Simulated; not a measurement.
The guess for B₂P₅ was proposed by analogy with related compounds (P-3m1, No. 164). Its size is a guess.

Space group P-3m1 (No. 164). a = 3.250 Å, b = 3.250 Å, c = 23.400 Å, α = 90.00°, β = 90.00°, γ = 120.00°
| atom | site | symmetry | x | y | z |
| --- | --- | --- | --- | --- | --- |
| B | 2c | 3m. | 0.0000 | 0.0000 | 0.1860 |
| B | 2d | 3m. | 0.3333 | 0.6667 | 0.4060 |
| P | 2c | 3m. | 0.0000 | 0.0000 | 0.2700 |
| P | 2d | 3m. | 0.6667 | 0.3333 | 0.1580 |
| P | 2d | 3m. | 0.6667 | 0.3333 | 0.4330 |
| P | 2d | 3m. | 0.3333 | 0.6667 | 0.3210 |
| P | 2d | 3m. | 0.3333 | 0.6667 | 0.0260 |

These are results of an electronic-structure code, DFT PBE, scalar-relativistic, plane waves, PAW, not measurements. Cutoff 420 eV, Gaussian smearing, Γ-centred meshes. Cell and atoms relax first on a coarse mesh, the cell is then made exact in the group found at 0.06 to 0.08 Å, and last on a converged mesh; the steps can't lower the symmetry of their start. No spin polarisation.

A guess keeps its type if space group and coordination stay and the shape of the cell changes little (axis ratios within about 15 %, angles within 6°); the volume may change.

Problem. Does it keep its structure type, or change into something else?

Solution. It keeps its type. The symmetry stays P-3m1 (No. 164). The volume per atom grows by 3.2 %, from 15.3 to 15.8 Å³. The shortest distance goes from 1.97 Å (B–P) to 1.98 Å (B–P). The ratio c/a of the conventional cell changes by a factor of 1.00. Counting neighbours within 15 % of an atom's shortest distance, the start has B 4, P 3/4 and the end B 4, P 3/4.

The zero of energy is the elements' standard structures at the same level; no fitted shifts are applied. The references include black phosphorus.

Problem. At what energy does it end?

Solution. +0.04 eV/atom. It can't be a ground state, since the elements alone are lower.

The last run used a 12×12×2 mesh (in the run's order of axes) for its 14-atom cell and Gaussian smearing of 0.10 eV. Weakly bound directions are ill-defined at this level, which has no dispersion term. The reference form of P is held partly by dispersion forces, which this level lacks. Symmetry constrained the relaxation, so the result can be a saddle point. Another cell of the same search, in Pm, lies 141 meV/atom lower, so this cell isn't the stable form at this level.

In counts of neighbours, a slash parts the counts of unlike sites.

Timing: 3 of the runs behind this (PBE cell relaxation; inputs of 14 atoms) took 30 s to 4.1 min of wall time each, on 1 to 4 threads of Arm Neoverse V2. Launch command of the longest: `dft run input.yaml --threads 4 --pin off --max-ram 10240MiB --backend cpu --events-out ev --progress --plain --runs-dir out`. The hosts were shared, so the times are rough. The program was a development build.
